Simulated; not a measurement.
The calculation used DFT PBE, scalar-relativistic, plane waves, PAW. All cells share a 420 eV cutoff and Γ-centred k meshes spaced at most about 0.3 Å⁻¹ (about 0.25 or finer for metals, 2π included). Spin is collinear in cells that carry moments; the others ran without spin or lost their moments.

These are static total energies at zero pressure.

Question: Which of these relaxed structures of CoW₂ is the lowest in energy?
A.
(parallel moments up to 0.9 μB)
```
Co W
1.0
     2.74030    0.00000    0.00000
    -1.37015    2.37317    0.00000
     0.00000    0.00000    6.74241
Co W
1 2
Direct
  0.00000 0.00000 0.00000
  0.33333 0.66667 0.68497
  0.66667 0.33333 0.31503
```

B.
(no moments)
```
Co W
1.0
     4.76716    0.00000    0.00000
    -2.38358    4.12848    0.00000
     0.00000    0.00000    4.39172
Co W
2 4
Direct
  0.66667 0.33333 0.00000
  0.33333 0.66667 0.00000
  0.00000 0.00000 0.00000
  0.34069 0.00000 0.50000
  0.00000 0.34069 0.50000
  0.65931 0.65931 0.50000
```

C.
(no moments)
```
Co W
1.0
     4.43481    0.00000    0.00000
    -2.21740    3.84066    0.00000
     0.00000    0.00000    2.62128
Co W
1 2
Direct
  0.00000 0.00000 0.00000
  0.33333 0.66667 0.50000
  0.66667 0.33333 0.50000
```

Answer: B. The next of these, A, lies 27 meV/atom higher. Forms: B P-62m; A P-3m1; C P6/mmm. Counting all near atoms (those within 1.25 times the shortest distance at each site): B has Co 12, W 12; A has Co 12, W 12; C has Co 14, W 11. All come from invented guesses. The lowest form computed isn't among them: it has Co and W ordered on hcp sites, space group Cmcm (No. 63), 14.4 Å³/atom and lies 5 meV/atom below the best shown. Even the lowest of the cells shown lies +0.30 eV/atom against the elements.

For metals, differences of a few meV/atom aren't resolved. These runs have no spin–orbit coupling, which can matter for W. A magnetic state wasn't ruled out in cells without spin, among them P6/mmm. The magnetic state reached may not be the lowest. Cells relaxed within their symmetry can be saddle points. Some candidate types were left out of the draw beforehand, so a known form may be missing.
